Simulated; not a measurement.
All numbers below come from DFT PBE, scalar-relativistic, plane waves, PAW. All cells share a 420 eV cutoff and Γ-centred k meshes spaced at most about 0.3 Å⁻¹ (about 0.25 or finer for metals, 2π included). No spin polarisation.

Each guess is relaxed in cell and atoms at zero pressure, on a coarse mesh first where it starts far from rest and then on a converged one. The steps can't lower the symmetry of the start, but it can rise. Energies are static (0 K, no zero-point motion).

Two unrelaxed guesses for Mg3ZnTe:

A.

```yaml
crystal:
  lattice:
    - [4.59351, 0.00000, 0.00000]
    - [0.00000, 4.59351, 0.00000]
    - [0.00000, 0.00000, 5.57273]
  atoms:
    - { symbol: Mg, position: [0.00000, 0.50000, 0.00000] }
    - { symbol: Mg, position: [0.50000, 0.00000, 0.00000] }
    - { symbol: Mg, position: [0.00000, 0.00000, 0.00000] }
    - { symbol: Zn, position: [0.00000, 0.00000, 0.50000] }
    - { symbol: Te, position: [0.50000, 0.50000, 0.00000] }
```

B.

```yaml
crystal:
  lattice:
    - [4.32906, 0.00000, 0.00000]
    - [0.00000, 4.32906, 0.00000]
    - [0.00000, 0.00000, 4.32906]
  atoms:
    - { symbol: Mg, position: [0.50000, 0.00000, 0.00000] }
    - { symbol: Mg, position: [0.00000, 0.50000, 0.00000] }
    - { symbol: Mg, position: [0.00000, 0.00000, 0.50000] }
    - { symbol: Zn, position: [0.50000, 0.50000, 0.50000] }
    - { symbol: Te, position: [0.00000, 0.00000, 0.00000] }
```

Question: Where do they end, and which end is lower?

Answer: A ends lower, by 140 meV/atom. A: P4/mmm at 23.5 Å³/atom → P4/mmm at 36.7 Å³/atom; B: Pm-3m at 16.2 Å³/atom → Pm-3m (antiperovskite type) at 33.6 Å³/atom. Counting Mg or Zn atoms around Te (for each partner element, those within 1.25 times its shortest distance or 1.15 times the sum of covalent radii, where it is the nearest in units of that sum or under 1.3), the end of A has Te 4 and the end of B has Te 6. End of A. Conventional cell: a = 5.887 Å, c = 5.291 Å. Around Mg on a site of symmetry mmm lie 2 Mg at 2.94 Å and 2 Te at 2.94 Å; around Zn lie 2 Mg at 2.65 Å; Te is surrounded by 4 Mg at 2.94 Å; 1 more site not described. End of B. Conventional cell: a = 5.520 Å. Around Mg lie 2 Te at 2.76 Å, 4 Zn at 3.90 Å and 8 Mg at 3.90 Å; Zn has 12 Mg at 3.90 Å (long against the sum of covalent radii); Te is surrounded by 6 Mg at 2.76 Å.

Ends held by symmetry can be saddle points. Neither end is the lowest form computed: that has the antiperovskite type, space group Pm-3m (No. 221) and lies 267 meV/atom below the better end. Even the lowest of the cells shown lies +0.29 eV/atom against the elements. These runs have no spin–orbit coupling, which can matter for Te. Some structure types and database cells were kept out of the candidates from the start, so a known form may be missing.
